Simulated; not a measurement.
Level of theory: DFT PBE, scalar-relativistic, plane waves, PAW. Each cell gets a short relaxation within its symmetry: 420 eV, a coarse mesh through Γ, smearing of 0.2 eV, at most 16 steps to 0.08 eV/Å and 0.8 GPa. No spin polarisation. Energies are free energies per atom, good to about 0.1 eV/atom between metallic cells, end volumes are rough, and groups of ends are read at 0.1 Å.

Two trial cells of In3Te5, not yet relaxed:

A.

```xyz
8
Lattice="8.2512 0.0000 0.0000 -4.1256 7.1457 0.0000 0.0000 0.0000 5.0620" Properties=species:S:1:pos:R:3 pbc="T T T"
In   -2.7397    4.7452    0.0000
In    1.3859    2.4005    0.0000
In    5.4793    0.0000    0.0000
Te    4.1256    2.3819    2.5310
Te    0.0000    4.7638    2.5310
Te   -1.3108    2.2704    2.5310
Te    2.6217    0.0000    2.5310
Te    2.8148    4.8753    2.5310
```

B.

```xyz
8
Lattice="8.1295 0.0000 0.0000 -4.0648 7.0404 0.0000 0.0000 0.0000 4.5172" Properties=species:S:1:pos:R:3 pbc="T T T"
In    5.2460    0.0000    2.2586
In   -2.6230    4.5431    2.2586
In    1.4418    2.4972    2.2586
Te    1.8642    0.0000    0.0000
Te   -0.9321    1.6145    0.0000
Te    3.1326    5.4259    0.0000
Te    0.0000    4.6936    0.0000
Te    4.0648    2.3468    0.0000
```

**Question.** Compare their energies before and after the relaxation.

**Answer.** As given, B is lower by 0.19 eV/atom. Relaxed, both fall into the same structure. A goes from P-62m at 37.3 Å³/atom to P-62m at 33.4 Å³/atom and gains 0.23 eV/atom. B goes from P-62m at 32.3 Å³/atom to P-62m at 33.0 Å³/atom and gains 0.03 eV/atom. The closest pair in A goes from Te–Te at 2.82 Å to Te–Te at 2.93 Å. The closest pair in B goes from Te–Te at 3.22 Å to Te–Te at 2.94 Å. At the end, in A: In is surrounded by 4 Te at 3.31 Å, 2 Te at 3.65 Å and 4 Te at 3.93 Å; Te on a site of symmetry -6 is surrounded by 6 In at 3.31 Å and 3 Te at 3.42 Å; around Te on a site of symmetry m2m lie 2 Te at 2.93 Å, 2 Te at 3.42 Å and 2 In at 3.65 Å.

These runs have no spin–orbit coupling, which can matter for Te.

Of two of the runs behind this (PBE cell relaxation; inputs of 8 atoms), the shorter took 2.1 min of wall time and the longer 2.6 min, on one thread of Arm Neoverse V1. Launch command: `dft run input.yaml --threads 1 --pin off --max-ram 2560MiB --backend cpu --events-out ev --progress --plain --runs-dir out`. The hosts were shared, so the times are rough. The program was a development build.
